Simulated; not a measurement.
# Calculated with an electronic-structure code: LaAl2, settings compared

input.yaml:

```yaml
crystal:
  lattice:
    - [0.0, 4.086408, 4.086408]
    - [4.086408, 0.0, 4.086408]
    - [4.086408, 4.086408, 0.0]
  atoms:
    - { symbol: Al, position: [0.625, 0.625, 0.625] }
    - { symbol: Al, position: [0.125, 0.625, 0.625] }
    - { symbol: Al, position: [0.625, 0.625, 0.125] }
    - { symbol: Al, position: [0.625, 0.125, 0.625] }
    - { symbol: La, position: [0.0, 0.0, 0.0] }
    - { symbol: La, position: [0.25, 0.25, 0.25] }
  symmetry: { tolerance: 0.0003 }
kpoints:
  mp_grid: { grid: [4, 4, 4], shift: [0, 0, 0] }
magnetization:
  spin_polarized: false
scf:
  occupations: { method: fermi_dirac }
hamiltonian:
  pseudopotentials: { kind: paw }
  xc: r2scan
basis:
  ecutwfc: 500
output:
  forces: true
  stress: true
  eigenvalues: true
```

Run with:

```bash
dft run input.yaml --threads 1 --pin off --max-ram 2560MiB --backend cpu --events-out ev --progress --plain --runs-dir out
```

Origin of the cell: a known structure type with other elements, at an estimated volume, so it need not be a known compound.

The smearing width isn't typed, so it takes its default of 0.1 eV.

Output of this run (shortened):

```
Pseudopotentials: kind: paw
Pseudopotential: Al, paw, valence charge 3, recommended cutoff 500 eV (meta_gga), Al.paw
Pseudopotential: La, paw, valence charge 11, recommended cutoff 500 eV (meta_gga), La.paw
Functional definition: r2SCAN
  exchange = r2scan_x(k0 = k0, k1 = k1, a1 = a1)
  correlation = r2scan_c
Crystal: 6 atoms, lattice volume = 136.476 Å³
Basis set: ecut = 500 eV, 3479 PW (Γ), exchange–correlation on 180×180×180 points (64 copies of the dense FFT grid, shifted against one another)
Bands: 23, of which v1, the nominal top of the filled ones, is band 17 counted from 1 (16 counted from 0)
Symmetry: 48 space group operations
Space group: Fd-3m (ITA 227), of the structure as read, at distance tolerance 1.5e-3 Å
[… 7 lines left out …]
Initial density: superposition of atomic densities (neutral atoms: chi_scale 0, normalization atom), corrected by the library's trained network
Functional: x = r2scan, c = r2scan; τ floored in thin density (d = 2e-4 eV/Å³)
SCF iter   1: F=—  HF=-14694.183536 eV  Δρ=6.72e-3  dr2=8.86e-2  dr2_τ=2.09e-2
SCF iter   2: F=—  HF=-14694.326024 eV  Δρ=3.59e-3  dr2=3.48e-2  dr2_τ=7.59e-4
SCF iter   3: F=—  HF=-14694.317873 eV  Δρ=4.55e-4  dr2=2.93e-4  dr2_τ=1.26e-4
SCF iter   4: F=—  HF=-14694.318058 eV  Δρ=2.36e-4  dr2=9.77e-5  dr2_τ=1.24e-6
SCF iter   5: F=—  HF=-14694.318090 eV  Δρ=5.62e-5  dr2=4.95e-6  dr2_τ=4.72e-8
SCF iter   6: F=-14694.318090 eV  HF=-14694.318091 eV  Δρ=6.13e-6  dr2=8.73e-8  dr2_τ=1.72e-9
SCF 1 converged in 6 iterations: F = -14694.318090 eV  dr2 = 8.73e-8
SCF converged after 6 iterations
Free energy (F): -14694.318090 eV
Harris-Foulkes:  -14694.318091 eV  (|F-HF|=1.23e-8)
Internal energy: -14694.193691 eV  (E = F + TS)
E sigma→0 (E₀):  -14694.255891 eV
Entropy (-TS):   -0.124400 eV (-20.733 meV/atom)
Fermi energy:    9.829967 eV
--- Per-component energies (eV) ---
  E_band       = -66.568368
  E_kinetic    = 475.191507
  E_local      = -754.515313  (includes V_loc(G=0)·N_el)
  E_nonlocal   = 225.890039
  E_hartree    = 274.234396
  E_xc         = -410.590641
  E_vxc        = -443.899240  (∫ρ·V_xc dr)
  E_paw        = -12767.197015  (= ΣΔE_a)
  E_vpaw       = -138.419254  (= ΣTr[D̂ρ^β])
  E_aug_tail   = -0.000003  (compensation charges beyond the density's cutoff)
  E_vtau       = 20.709065  (kinetic-family band-sum trace: ∫τ·v_τ [+ j·A + Jᵃ·Aᵃ] dr)
  E_ewald      = -1737.103255
  E_core_change = -0.103407  (= ΣΔE_core)
  E_smearing   = -0.124400  (= −TS)
  Σ components = -14694.318090   (vs F -14694.318090, Δ=0.00e0)
--- Forces (eV/Å), atoms counted from 1 ---
  atom   1  Al     0.000000    -0.000000     0.000000
  atom   2  Al     0.000000     0.000000     0.000000
  atom   3  Al     0.000000    -0.000000    -0.000000
  atom   4  Al     0.000000    -0.000000     0.000000
  atom   5  La    -0.000000    -0.000000     0.000000
  atom   6  La    -0.000000     0.000000     0.000000
  max |Σ_I F_I| component: 1.39e-17 eV/Å
--- Stress (GPa, compression-positive) ---
       -0.814954      -0.000000      -0.000000
        0.000000      -0.814954       0.000000
        0.000000       0.000000      -0.814954
  P = ⅓ Tr σ = -0.8150 GPa (-8.150 kbar)
```

The same input was run again with these changes:

1. `hamiltonian.xc` r2scan → pbe; `basis.ecutwfc` 500 → "300 eV"
2. `scf.n_extra_bands` default → 4
3. `hamiltonian.hubbard` default → { sites: [{ species: La, l: f, u_eff: 40.0 }] }; `scf.max_iter` default → 100

```csv
run,end,SCF iterations,P (GPa),max force component (eV/Å),moment (μB),ΔE(σ→0) (meV/atom)
base,converged,6,-0.81,0.000,–,0
1,converged,6,-0.27,0.000,–,–
2,converged,6,-0.82,0.000,–,-0.01
3,converged,7,2.09,0.000,–,–
```

Energies are compared only where functional, datasets, charge and starting cell are the same.

Not properties of the system: run 1 (too coarse or loose: `basis.ecutwfc` = "300 eV"), run 3 (an enormous U).

Caveats of the base run: no spin-orbit coupling, though heavy elements are present; the k mesh is coarse if the cell is a metal.

Run 1: the cutoff lies below the datasets' advice.

Time of the base run: 6.2 s of wall time on 1 CPU thread(s) of a shared host, from the program's own first density.
